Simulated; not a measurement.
The calculation used an electronic-structure code, DFT PBE, scalar-relativistic, plane waves, PAW. All cells share a 420 eV cutoff and Γ-centred k meshes spaced at most about 0.3 Å⁻¹ (about 0.25 or finer for metals, 2π included). No spin polarisation in the final relaxations.

All energies are static (0 K, no zero-point motion).

Compare these two cells of SrAl3O2, each relaxed at this level.

A.

```yaml
crystal:
  lattice:
    - [5.21341, 0.00000, 0.00000]
    - [-2.60671, 4.51495, 0.00000]
    - [0.00000, 0.00000, 5.03858]
  atoms:
    - { symbol: Sr, position: [0.00000, 0.00000, 0.09491] }
    - { symbol: Al, position: [0.50000, 0.00000, 0.54478] }
    - { symbol: Al, position: [0.00000, 0.50000, 0.54478] }
    - { symbol: Al, position: [0.50000, 0.50000, 0.54478] }
    - { symbol: O, position: [0.33333, 0.66667, 0.77832] }
    - { symbol: O, position: [0.66667, 0.33333, 0.77832] }
```

B.

```yaml
crystal:
  lattice:
    - [5.33229, 0.00000, 0.00000]
    - [-2.66614, 4.61790, 0.00000]
    - [0.00000, 0.00000, 3.70656]
  atoms:
    - { symbol: Sr, position: [0.00000, 0.00000, 0.00000] }
    - { symbol: Al, position: [0.50000, 0.00000, 0.50000] }
    - { symbol: Al, position: [0.50000, 0.50000, 0.50000] }
    - { symbol: Al, position: [0.00000, 0.50000, 0.50000] }
    - { symbol: O, position: [0.33333, 0.66667, 0.00000] }
    - { symbol: O, position: [0.66667, 0.33333, 0.00000] }
```

Question: Which form is favoured at zero pressure, and by what margin per atom?

Answer: A is lower, by 0.36 eV/atom. A has space group P6mm (No. 183), 19.8 Å³/atom and no gap on its mesh; B has space group P6/mmm (No. 191), 15.2 Å³/atom and no gap. Counting O atoms around Al and Sr (those within 1.25 times the shortest such distance or 1.15 times the sum of covalent radii; the shortest distance is added where it is long for a bond), A has Sr 6 from 3.4 Å, Al 2 and B has Sr 6, Al 4 from 2.4 Å. The lower one is the more open, so pressure narrows the difference. Both come from invented guesses. A third cell relaxed alike, in P-3m1, lies 56 meV/atom below the lower of the two.

In P6mm, P6/mmm an odd number of electrons in the primitive cell allows no gap without spin; a larger cell or a magnetic state could open one. A magnetic state wasn't ruled out in cells without spin, among them P6mm. Cells relaxed within their symmetry can be saddle points.

Time and hardware: 3 of the runs behind this (PBE cell relaxation; inputs of 6 atoms) needed 59 s to 1.8 min of wall time each, on one thread of Intel Xeon at 2.7 GHz. Launch command: `dft run input.yaml --threads 1 --pin off --max-ram 2560MiB --backend cpu --events-out ev --progress --plain --runs-dir out`. The hosts were shared with other jobs. The program was a development build.
